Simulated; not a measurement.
**C: relaxation of cell and atoms with PBE+D4**

Crystal: C.

```xyz
1
Lattice="4.2552 0.0000 0.0000 0.0000 4.2552 0.0000 0.0000 0.0000 1.2823" Properties=species:S:1:pos:R:3 pbc="T T T"
C     2.1276    2.1276    0.6411
```

The cell was built by a generator and needn't be a form met in nature.

```json
{"Program": "unnamed code", "Task": "relaxation of cell and atoms", "Functional": "PBE", "Dispersion": "D4", "Potentials or basis": "built-in PAW", "Cutoff": "420 eV (not typed: the program's choice for these potentials)", "k mesh": "6 × 6 × 20", "Occupations": "fermi-dirac, width 0.05 eV", "Spin": "no spin polarisation"}
```

| Item | Value |
| --- | --- |
| Relaxed volume | 13.77 Å³/atom |
| Relaxed cell | a = 3.277 Å, b = 3.277 Å, c = 1.282 Å, α = 90.00°, β = 90.00°, γ = 90.00° |
| Space group after relaxing (to 0.05 Å) | P4/mmm (No. 123) |
| Energy gained by relaxing | 72.0 meV/atom |
| Ionic steps | 14 |
| Pressure after relaxing | 0.0 GPa |
| Band gap on the k mesh | none (metal or under the smearing width) |

The path:
| step | energy change (eV) | largest force (eV/Å) | volume (Å³) |
| --- | --- | --- | --- |
| 1 | 0.0000 | 0.0000 | 23.22 |
| 2 | -0.0056 | 0.0000 | 22.48 |
| 3 | -0.0228 | 0.0000 | 20.31 |
| 4 | -0.0414 | 0.0000 | 18.24 |
| 5 | -0.0602 | 0.0000 | 16.27 |
| 6 | -0.0736 | 0.0000 | 14.42 |
| 7 | -0.0741 | 0.0000 | 14.28 |
| 8 | -0.0746 | 0.0000 | 14.13 |
| 9 | -0.0715 | 0.0000 | 14.13 |
| 10 | -0.0728 | 0.0000 | 13.75 |
| 11 | -0.0727 | 0.0000 | 13.82 |
| 12 | -0.0719 | 0.0000 | 13.82 |
| 13 | -0.0721 | 0.0000 | 13.77 |
| 14 | -0.0720 | 0.0000 | 13.77 |

Final structure:
```xyz
1
Lattice="3.2773 0.0000 0.0000 0.0000 3.2773 0.0000 0.0000 0.0000 1.2819" Properties=species:S:1:pos:R:3 pbc="T T T"
C     1.6386    1.6386    0.6409
```

Levels at points of the mesh, in eV from the Fermi level:
```
              k point  band 1  band 2  band 3  band 4  band 5  band 6
   (0.00, 0.00, 0.00)  -16.62   -4.46   -4.46    5.02    9.98   19.29
  (0.00, 0.00, -0.50)   -9.09    8.09   11.52   11.52   24.41   25.15
  (0.00, -0.50, 0.00)  -16.25   -6.39   -4.27    8.84    9.32   13.97
 (0.00, -0.50, -0.50)   -9.05    8.62   10.70   11.59   20.84   25.72
 (-0.50, -0.50, 0.00)  -15.93   -5.96   -5.96    6.22   14.38   14.38
(-0.50, -0.50, -0.50)   -9.01    9.10   10.85   10.85   21.91   21.91
```

Wall time 12 s on 2 threads of Arm Neoverse V1, with other jobs on the host, peak memory 0.27 GiB.

Caveat: the volume moved by over 15 %; the plane-wave basis is chosen anew once the cell has moved, so the energies of steps on either side of that aren't comparable; the pressure holds a Pulay correction of +0.4 GPa for the finite cutoff; pairwise dispersion overbinds metals, which lowers pressure and volume.
